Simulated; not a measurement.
The calculation used DFT PBE, scalar-relativistic, plane waves, PAW. Settings: cutoff 420 eV, Γ-centred meshes spaced at most about 0.3 Å⁻¹, and about 0.25 Å⁻¹ or finer for metals (2π included), Gaussian smearing. No spin polarisation.

The zero of energy is the elements' standard structures at the same level; no fitted shifts are applied. The references include grey tin.

These are static total energies at zero pressure. Only the structures computed here compete, so a lower one can exist. An odd number of electrons in the primitive cell allows no gap without spin; a larger cell or a magnetic state could open one. The reference form of S is held partly by dispersion forces, which this level lacks.

A search for GaSn₄S₃ gave 5 distinct relaxed structures. Coordination counts S atoms around Ga and Sn (those within 1.25 times the shortest such distance or 1.15 times the sum of covalent radii; a plus sign parts nearer from farther groups; the shortest distance is added where it is long for a bond; a slash parts the counts of unlike sites). Cells relaxed within their symmetry can be saddle points.

**Question.** Which structure of GaSn₄S₃ came out lowest?

**Answer.** The one with space group Pm-3m (No. 221), reached from: a cell proposed by chemical analogy. It has a = 5.792 Å, 24.3 Å³/atom, no gap on the mesh. Ga has 6 Sn at 2.90 Å; Sn on a site of symmetry 4/mmm is surrounded by 2 Ga at 2.90 Å and 4 S at 2.90 Å; Sn on a site of symmetry m-3m is surrounded by 6 S at 2.90 Å; around S lie 6 Sn at 2.90 Å. Its energy over the elements is −0.29 eV/atom. Whether it is stable depends on the other phases of the system, which aren't compared here. An observed structure of this formula, if there is one, may be missing.

```xyz
8
Lattice="5.7919 0.0000 0.0000 0.0000 5.7919 0.0000 0.0000 0.0000 5.7919" Properties=species:S:1:pos:R:3 pbc="T T T"
Ga    0.0000    0.0000    0.0000
Sn    2.8960    0.0000    0.0000
Sn    2.8960    2.8960    2.8960
Sn    0.0000    2.8960    0.0000
Sn    0.0000    0.0000    2.8960
S     2.8960    0.0000    2.8960
S     2.8960    2.8960    0.0000
S     0.0000    2.8960    2.8960
```

**Question.** How much higher is the Pm-3m structure with 24.6 Å³/atom and coordination Ga 6 from 2.9 Å, Sn 4 from 2.9 Å/12 from 4.1 Å (reached from: random cell)?

**Answer.** 72 meV/atom. It has no gap on its mesh.

**Question.** How much higher is the Pm structure with 25.0 Å³/atom and coordination Ga 4+4 from 3.8 Å, Sn 1+1/2+2/3+2 (reached from: a relaxed cell, shaken at random and relaxed again)?

**Answer.** 35 meV/atom. It has no gap on its mesh.

Some types were kept out of the candidates beforehand, so the set may lack a known form.
